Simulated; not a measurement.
Input

```yaml
crystal:
  lattice:
    - [8.3690536988, 0.0, 0.0]
    - [-4.1845268494, 7.2478131088, 0.0]
    - [0.0, 0.0, 5.0083928301]
  atoms:
    - { symbol: Rb, position: [1.0, 1.0, 0.0] }
    - { symbol: Rb, position: [0.3333333333, 0.6666666667, 0.5] }
    - { symbol: Rb, position: [0.6666666667, 0.3333333333, 0.5] }
hamiltonian:
  xc: rpbe
  pseudopotentials:
    kind: paw
    paw:
      Rb: "pseudopotentials/Rb.paw"
basis:
  ecutwfc: 420
  fft_grid_basis: typed
kpoints:
  mp_grid: { grid: [6, 6, 8], shift: [0, 0, 0] }
magnetization:
  spin_polarized: false
scf:
  occupations: { method: fermi_dirac, width: 0.1 }
output:
  write_density: true
  write_potential: true
  elf: true
  volumetric_format: npy
```

Output

```
Engine: dft, aarch64-unknown-linux-gnu
Pseudopotentials: kind: paw
Pseudopotential: Rb, paw, valence charge 9, recommended cutoff 420 eV (normal) 
Functional definition: RPBE
  parameter kappa = 0.804
  parameter beta = 0.06672455060314922
  exchange = rpbe_x(kappa = kappa, mu = beta*pi^2/3)
  correlation = pbe_c(beta = beta)
Crystal: 3 atoms, lattice volume = 303.796 Å³
Basis set: ecut = 420 eV, 5933 PW (Γ)
Bands: 18, of which v1, the nominal top of the filled ones, is band 14 counted from 1 (13 counted from 0)
Symmetry: 24 space group operations
Space group: P6/mmm (ITA 191), of the structure as read, at distance tolerance 6.7e-5 Å
k-points: 35 of 288
Non-local potential: Rb, projectors of the file, l = 0: 3, l = 1: 2, l = 2: 2
PAW form: soft (Blöchl's): semilocal exchange-correlation on the pseudo side does not see the compensation charge
PAW frozen core: Rb, regenerated for the run's functional, and the local potential with it (the file was generated under x = pbe(κ = 0.804, μ = 0.2195149727645171), c = pbe(β = 0.06672455060314922))
PAW one-centre angular grid: Rb, 110 points (default); XC on 64 Gauss nodes
Initial density: superposition of atomic densities (neutral atoms: chi_scale 0, normalization atom), corrected by the library's trained network
Initial wavefunctions: pseudopotential atomic-orbital guess
Functional: x = rpbe, c = pbe(β = 0.06672455060314922)
SCF iter   1: F=—  HF=-9822.408130 eV  |F-HF|=—  |Δ(HF+E_count)|=         —  Δρ=1.00e-3  dr2=3.72e-3  ethr=1.77e-3  ⟨swp⟩=7.7  Hψ=3352  notcnv=0
SCF iter   2: F=—  HF=-9822.410086 eV  |F-HF|=—  |Δ(HF+E_count)|=   1.96e-3  Δρ=6.89e-4  dr2=2.40e-3  ethr=1.38e-5  ⟨swp⟩=2.4  Hψ=1302  notcnv=0
SCF iter   3: F=—  HF=-9822.410348 eV  |F-HF|=—  |Δ(HF+E_count)|=   2.62e-4  Δρ=2.36e-4  dr2=3.10e-4  ethr=8.87e-6  ⟨swp⟩=1.9  Hψ=692  notcnv=0
SCF iter   4: F=—  HF=-9822.410333 eV  |F-HF|=—  |Δ(HF+E_count)|=   1.52e-5  Δρ=6.78e-5  dr2=9.54e-5  ethr=1.15e-6  ⟨swp⟩=1.9  Hψ=688  notcnv=0
SCF iter   5: F=—  HF=-9822.410195 eV  |F-HF|=—  |Δ(HF+E_count)|=   1.38e-4  Δρ=2.07e-5  dr2=1.98e-6  ethr=3.54e-7  ⟨swp⟩=2.0  Hψ=722  notcnv=0
SCF iter   6: F=—  HF=-9822.410197 eV  |F-HF|=—  |Δ(HF+E_count)|=   1.56e-6  Δρ=7.10e-6  dr2=1.59e-7  ethr=7.34e-9  ⟨swp⟩=2.5  Hψ=1127  notcnv=0
SCF iter   7: F=-9822.410197 eV  HF=-9822.410197 eV  |F-HF|=1.61e-8  |Δ(HF+E_count)|=   2.52e-7  Δρ=3.16e-6  dr2=3.15e-8  ethr=3.70e-10  ⟨swp⟩=4.8  Hψ=2039  notcnv=0
SCF 1 converged in 7 iterations: F = -9822.410197 eV  dr2 = 3.15e-8
SCF converged after 7 iterations
Free energy (F): -9822.410197 eV
Harris-Foulkes:  -9822.410197 eV  (|F-HF|=1.61e-8)
Internal energy: -9822.314917 eV  (E = F + TS)
E sigma→0 (E₀):  -9822.362557 eV
Entropy (-TS):   -0.095279 eV (-31.760 meV/atom)
Fermi energy:    1.650324 eV
--- Per-component energies (eV) ---
  E_band       = -367.766412
  E_kinetic    = 572.214424
  E_local      = -2191.951100  (includes V_loc(G=0)·N_el)
  E_nonlocal   = 517.067514
  E_hartree    = 624.641789
  E_xc         = -389.599767
  E_vxc        = -405.887619  (∫ρ·V_xc dr)
  E_paw        = -7872.026845  (= ΣΔE_a)
  E_vpaw       = -108.491898  (= ΣTr[D̂ρ^β])
  E_aug_tail   = -0.000002  (compensation charges beyond the density's cutoff)
  E_ewald      = -1082.462648
  E_core_change = -0.198283  (= ΣΔE_core)
  E_smearing   = -0.095279  (= −TS)
  E_closure    = -0.000000  (closes the sum)
  Σ components = -9822.410197   (vs F -9822.410197, Δ=0.00e0)
--- Band table (eV; the first three rows and the last of 35) ---
  k-point 0: bands = ["-27.4049", "-27.4015", "-27.3275", "-11.5226", "-11.5226", "-11.4775", "-11.4775", "-11.4747", "-11.4645", "-11.4137", "-11.4137", "-11.3968", "-0.1742", "2.6510", "2.6510", "2.6611", "2.6611", "2.7640"]
  k-point 1: bands = ["-27.4047", "-27.4013", "-27.3273", "-11.5218", "-11.5218", "-11.4822", "-11.4763", "-11.4763", "-11.4717", "-11.4135", "-11.4135", "-11.4045", "-0.0599", "2.6972", "2.6972", "2.7028", "2.7028", "2.8757"]
  k-point 2: bands = ["-27.4043", "-27.4008", "-27.3268", "-11.5198", "-11.5198", "-11.5004", "-11.4889", "-11.4733", "-11.4733", "-11.4228", "-11.4131", "-11.4131", "0.2737", "2.8190", "2.8190", "2.8319", "2.8319", "2.9311"]
  k-point 34: bands = ["-27.4019", "-27.4019", "-27.3262", "-11.5251", "-11.5204", "-11.5204", "-11.4932", "-11.4932", "-11.4635", "-11.4457", "-11.4116", "-11.4116", "2.1810", "2.3182", "2.3182", "2.4067", "2.4067", "2.4965"]
```

Timing: the run behind this (3 atoms in its input) took 4.5 s on 2 threads of Arm Neoverse V2. The host was shared with other jobs. The program was a development build.
